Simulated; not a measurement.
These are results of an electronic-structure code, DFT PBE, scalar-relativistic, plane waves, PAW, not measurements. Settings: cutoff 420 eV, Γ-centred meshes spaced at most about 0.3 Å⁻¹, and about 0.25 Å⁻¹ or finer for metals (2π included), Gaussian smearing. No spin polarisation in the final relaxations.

Each of these unrelaxed guesses is relaxed in cell and atoms within its symmetry. A guess keeps its type if space group and coordination stay and the shape of the cell changes little (axis ratios within about 15 %, angles within 6°); the volume may change.

1. Cu3O2 (collinear spin from parallel moments)

```
Cu O
1.0
     3.89684    0.00000    0.00000
     0.00000    3.89684    0.00000
     0.00000    0.00000    3.89684
Cu O
3 2
Cartesian
  1.9484 0.0000 0.0000
  0.0000 1.9484 0.0000
  0.0000 0.0000 1.9484
  0.0000 0.0000 0.0000
  1.9484 1.9484 1.9484
```

2. Te3MoPt

```
Te Mo Pt
1.0
     4.67376    0.00000    0.00000
     0.00000    4.67376    0.00000
     0.00000    0.00000    5.92397
Te Mo Pt
3 1 1
Direct
  0.50000 0.50000 0.12010
  0.00000 0.50000 0.52090
  0.50000 0.00000 0.52090
  0.50000 0.50000 0.68000
  0.00000 0.00000 0.00000
```

3. Sn2Ge

```
Sn Ge
1.0
     4.14303    0.00000    0.00000
    -2.07151    3.58797    0.00000
     0.00000    0.00000   10.14830
Sn Ge
4 2
Direct
  0.33333 0.66667 0.54167
  0.66667 0.33333 0.20833
  0.66667 0.33333 0.45833
  0.33333 0.66667 0.79167
  0.00000 0.00000 0.87500
  0.00000 0.00000 0.12500
```

4. Cd2HgSe3

```
Cd Hg Se
1.0
    -2.11169    2.11169    8.95913
     2.11169   -2.11169    8.95913
     2.11169    2.11169   -8.95913
Cd Hg Se
2 1 3
Cartesian
  0.0000 0.0000 11.9455
  0.0000 0.0000 5.9728
  0.0000 0.0000 0.0000
  0.0000 2.1117 4.4796
  2.1117 0.0000 7.4659
  2.1117 0.0000 1.4932
```

Question: Which keep their type?

Answer: Guesses 1, 3 and 4 keep their type.

```json
{"guess": "1", "kept": "yes", "start group": "Pm-3m", "end group": "Pm-3m", "V start (Å³/atom)": "11.8", "V end": "11.5", "b/a and c/a, end over start": "1.00, 1.00", "nearest neighbours start": "Cu 2, O 6/12", "nearest neighbours end": "Cu 2, O 6/12"}
{"guess": "2", "kept": "no", "start group": "P4mm", "end group": "P4mm", "V start (Å³/atom)": "25.9", "V end": "28.3", "b/a and c/a, end over start": "1.00, 1.58", "nearest neighbours start": "Mo 5, Pt 16, Te 1/2", "nearest neighbours end": "Mo 5, Pt 12, Te 1/6"}
{"guess": "3", "kept": "yes", "start group": "P-3m1", "end group": "P-3m1", "V start (Å³/atom)": "25.1", "V end": "32.3", "b/a and c/a, end over start": "1.00, 1.00", "nearest neighbours start": "Ge 4, Sn 4", "nearest neighbours end": "Ge 4, Sn 4"}
{"guess": "4", "kept": "yes", "start group": "I-4m2", "end group": "I-4m2", "V start (Å³/atom)": "26.6", "V end": "30.0", "b/a and c/a, end over start": "1.00, 1.00", "nearest neighbours start": "Cd 4, Hg 4, Se 4", "nearest neighbours end": "Cd 4, Hg 4, Se 4"}
```

Neighbours count within 15 % of an atom's shortest distance; end groups are read at 0.02 Å (0.05 Å in metals).

No dispersion correction is applied, so the spacing and binding between layers, chains or molecules are poorly described (Te3MoPt P4mm). Spin–orbit coupling, which can matter for Hg, Pt and Te, is left out. In Cu3O2 Pm-3m an odd number of electrons in the primitive cell allows no gap without spin; a larger cell or a magnetic state could open one. No Hubbard U is applied to the 3d shell of Cu. Cells relaxed within their symmetry can be saddle points.

In counts of neighbours, a slash parts the counts of unlike sites.

Time and hardware: 4 of the runs behind this (PBE cell relaxation; inputs of 5 to 6 atoms) took 24 s to 15 min of wall time each, on one thread of various AMD EPYC, Arm Neoverse and Intel Xeon processors. Launch command: `dft run input.yaml --threads 1 --pin off --max-ram 2560MiB --backend cpu --events-out ev --progress --plain --runs-dir out`. The hosts were shared, and the program was a development build.
